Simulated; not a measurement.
## Two states of CoCl2

```
Co Cl
1.0
     5.81897    0.00000    0.00000
     0.00000    5.81897    0.00000
     0.00000    0.00000    3.82511
Co Cl
2 4
Direct
  0.00000 0.00000 0.00000
  0.50000 0.50000 0.50000
  0.30400 0.30400 0.00000
  0.69600 0.69600 0.00000
  0.80400 0.19600 0.50000
  0.19600 0.80400 0.50000
```

Level: PBE, with U_eff = 1.59 eV on Co d (all-electron-ortho-atomic projectors); 420 eV; 4×4×6 Γ-centred mesh; gaussian occupations (width 0.0418 eV); the program, fixed geometry.

State A: Co1 up, Co2 down (collinear spin). State B: Co1 up, Co2 up (collinear spin).

Q: Which state is lower, and how do they differ?

A: State A is lower by 15.6 meV an atom at zero smearing.

```
state  free energy (meV/atom)  largest moment in a small sphere (μB)  net moment (μB/cell)  gap on mesh (eV)  pressure (GPa)  largest force (eV/Å)
    A                     0.0                                   2.56                  0.00              1.51            -2.8                  0.12
    B                    15.6                                   2.61                  6.00              1.26            -2.5                  0.12
```

Origin: a known structure type with other elements, at an estimated volume, so it need not be a known compound. Caveats: gaps of Fe, Co and Ni magnets come out low on these datasets.

Run times: of two timed runs behind this (inputs of 6 atoms), the shorter took 66 s of wall time and the longer 91 s, on one thread (processor not recorded). The program was a development build.
